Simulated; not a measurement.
Write the native input for the program that does the following.

```
Task                : density of states
Functional          : LDA
Potentials or basis : built-in PAW
Cutoff              : 420 eV (not typed: the program's choice for these potentials)
k mesh              : 10 × 10 × 6
Occupations         : fermi-dirac, width 0.05 eV
Spin                : no spin polarisation
Hubbard terms       : Cu d U = 2 eV
Hubbard projectors  : ortho-atomic (the default)
Double counting     : fll (the default)
```

Crystal: CuF2.

```xyz
3
Lattice="2.9367 0.0000 0.0000 -1.4683 2.5432 0.0000 0.0000 0.0000 4.7375" Properties=species:S:1:pos:R:3 pbc="T T T"
Cu    0.0000    0.0000    0.0000
F     0.0000    1.6955    1.1938
F     1.4683    0.8477    3.5436
```

The cell comes from a database or a generator and needn't be the stable form of this composition.

These files were run (other wordings do the same):

input.yaml

```yaml
crystal:
  lattice:
    - [2.93669213, 0.0, 0.0]
    - [-1.46834607, 2.54324999, 0.0]
    - [0.0, 0.0, 4.73749391]
  atoms:
    - { symbol: Cu, position: [0.0, 0.0, 0.0] }
    - { symbol: F, position: [0.3333333333, 0.6666666667, 0.252] }
    - { symbol: F, position: [0.6666666667, 0.3333333333, 0.748] }
hamiltonian:
  xc: lda
  pseudopotentials: { kind: paw }
  hubbard: { sites: [{ species: Cu, l: d, u_eff: 2.0 }] }
kpoints:
  mp_grid: { grid: [10, 10, 6] }
scf:
  occupations: { method: fermi_dirac, width: 0.05 }
  n_extra_bands: 7
output:
  forces: true
  stress: true
  eigenvalues: true
  dos: { projected: false, de: 0.05, nscf_kmesh: { grid: [15, 15, 9] } }
```

Potentials or basis: built-in PAW.

The run is started by

```bash
$ dft run input.yaml --threads 2 --pin off --max-ram 5632MiB --backend cpu --events-out ev --progress --plain --runs-dir out
```

Results of the run:

The pressure is -9.2 GPa, the largest force is 1.383 eV/Å and the band gap on the k mesh is none (metal or under the smearing width). The density of states at the Fermi level is 17.26 states/eV per cell.

Caveat: the pressure holds a Pulay correction of +1.1 GPa for the finite cutoff; an odd number of electrons without spin polarisation forces a metal; a magnetic or distorted state may lie lower; the run has no spin polarisation; U without spin polarisation on a metal has little footing; the PAW data sets come from PBE, with cores solved anew for the run's functional, which leaves a small shift of forces and pressure.

It took 4.8 s on 2 threads of AMD EPYC 7R43 64-Core Processor (Zen 3), on a shared host, peak memory 0.42 GiB.
